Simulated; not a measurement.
Method: DFT PBE, scalar-relativistic, plane waves, PAW. Settings: cutoff 420 eV, Γ-centred meshes spaced at most about 0.3 Å⁻¹, and about 0.25 Å⁻¹ or finer for metals (2π included), Gaussian smearing. No spin polarisation.

Each guess is relaxed in cell and atoms at zero pressure, on a coarse mesh first where it starts far from rest and then on a converged one. The steps can't lower the symmetry of the start, but it can rise. Energies are static (0 K, no zero-point motion).

Two unrelaxed guesses for GeCl3:

A.

```yaml
crystal:
  lattice:
    - [4.90637, 0.00000, 0.00000]
    - [0.00000, 4.90637, 0.00000]
    - [0.00000, 0.00000, 4.90637]
  atoms:
    - { symbol: Ge, position: [0.50000, 0.50000, 0.50000] }
    - { symbol: Cl, position: [0.00000, 0.50000, 0.50000] }
    - { symbol: Cl, position: [0.50000, 0.00000, 0.50000] }
    - { symbol: Cl, position: [0.50000, 0.50000, 0.00000] }
```

B.

```yaml
crystal:
  lattice:
    - [4.76655, 0.00000, 0.00000]
    - [0.00000, 4.76655, 0.00000]
    - [0.00000, 0.00000, 4.76655]
  atoms:
    - { symbol: Ge, position: [0.00000, 0.00000, 0.00000] }
    - { symbol: Cl, position: [0.00000, 0.50000, 0.50000] }
    - { symbol: Cl, position: [0.50000, 0.00000, 0.50000] }
    - { symbol: Cl, position: [0.50000, 0.50000, 0.00000] }
```

Task: Which guess leads to the lower structure, and by how much?

Result: A ends lower, by 0.66 eV/atom. A: Pm-3m at 29.5 Å³/atom → Pm-3m (ReO3 type) at 29.6 Å³/atom; B: Pm-3m at 27.1 Å³/atom → Pm-3m at 21.5 Å³/atom. Counting Cl atoms around Ge (those within 1.25 times the shortest such distance or 1.15 times the sum of covalent radii; the shortest distance is added where it is long for a bond), the end of A has Ge 6 and the end of B has Ge 12 from 3.1 Å. End of A. Conventional cell: a = 4.912 Å. Ge is surrounded by 6 Cl at 2.46 Å; around Cl lie 2 Ge at 2.46 Å. End of B. Conventional cell: a = 4.414 Å. Around Ge lie 12 Cl at 3.12 Å (long contacts); Cl has 4 Ge at 3.12 Å and 8 Cl at 3.12 Å (long contacts).

Ends held by symmetry can be saddle points. Neither end is the lowest form computed: that has space group P6_3/mcm (No. 193) and lies 69 meV/atom below the better end. In Pm-3m at 21.5 Å³/atom, Pm-3m at 29.6 Å³/atom an odd number of electrons in the primitive cell allows no gap without spin; a larger cell or a magnetic state could open one. A magnetic state wasn't ruled out in cells without spin, among them Pm-3m at 21.5 Å³/atom, Pm-3m at 29.6 Å³/atom. Some types were kept out of the candidates beforehand, so the set may lack a known form.
